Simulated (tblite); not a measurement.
## CsCl: one setting at a time in tblite

Simulated with tblite 0.8.0. This is a test of settings. The cell was built from a prototype and was relaxed with r2SCAN in plane waves (unnamed code). Not every such cell is a known phase. All runs are without spin polarisation.

Space group F-43m (No. 216), cubic; conventional cell a = 7.811 Å, 59.58 Å³ an atom. Around Cs lie 4 Cl at 3.38 Å; around Cl lie 4 Cs at 3.38 Å.

The base run uses GFN2-xTB on a cluster of 8 atoms.

```python
import json
from ase import Atoms
from ase.build import make_supercell
from ase.units import Bohr, GPa, Hartree
from tblite.interface import Calculator

atoms = Atoms(['Cs', 'Cl'],
              cell=[[0.0, 3.9056403, 3.9056403], [3.9056403, 0.0, 3.9056403], [3.9056403, 3.9056403, 0.0]],
              scaled_positions=[[0.0, 0.0, 0.0], [0.25, 0.25, 0.25]],
              pbc=True)
cluster = make_supercell(atoms, [[-1, 1, 1], [-1, -1, 1], [1, -1, 1]])
calc = Calculator('GFN2-xTB', cluster.numbers, cluster.positions / Bohr, lattice=cluster.cell[:] / Bohr, periodic=cluster.pbc)
calc.set('temperature', 0.02 / Hartree)
calc.set('max-iter', 150)
res = calc.singlepoint()
levels = res.get('orbital-energies') * Hartree
nv = round(res.get('orbital-occupations').sum() / 2)
cells = len(cluster) // len(atoms)
out = {'energy_per_cell': res.get('energy') * Hartree / cells, 'homo': levels[nv - 1], 'lumo': levels[nv],
       'stress': (-res.get('virial') * Hartree / cluster.get_volume() / GPa).tolist(), 'charges': res.get('charges')[:len(atoms)].tolist(), 'electrons': 2 * nv / cells}
json.dump(out, open('results.json', 'w'))
for key, value in out.items():
    print(key, value)
```

Command: `python run.py`. It took 0.71 s on 1 thread of Arm Neoverse V2 (shared host), peak memory 0.092 GiB.

It converged with a gap of 3.21 eV and a pressure of 0.08 GPa (positive in compression). xTB was fitted to molecules, so gaps, charges and pressures of solids can be far off.

Each further run moved one setting: accuracy (scale of the thresholds); temperature (electronic temperature in eV); charge (charge of the whole cluster); cluster (size of the cluster in conventional cells). Changes are from the base run, which isn't itself converged in every setting; energies of another Hamiltonian, functional, basis or charge aren't compared, and those at a high electronic temperature are mostly its entropy term.

```tsv
setting	how it ended	gap change (eV)	energy change (meV/atom)	pressure change (GPa)	time (s)
accuracy = 0.01	converged	0.00	0.0	0.00	0.71
temperature = 0.001	converged	0.00	0.0	0.00	0.71
accuracy = 10.0	converged	0.00	0.0	0.00	0.71
charge = -2.0 (poor on purpose)	converged	–	–	–	0.73
cluster = 2x2x2	converged	-0.05	-204.7	-0.12	2.7
```

accuracy = 0.01 changes nothing that matters here. temperature = 0.001 changes nothing that matters here. accuracy = 10.0 changes nothing that matters here.

The runs are scalar-relativistic, without spin-orbit coupling.
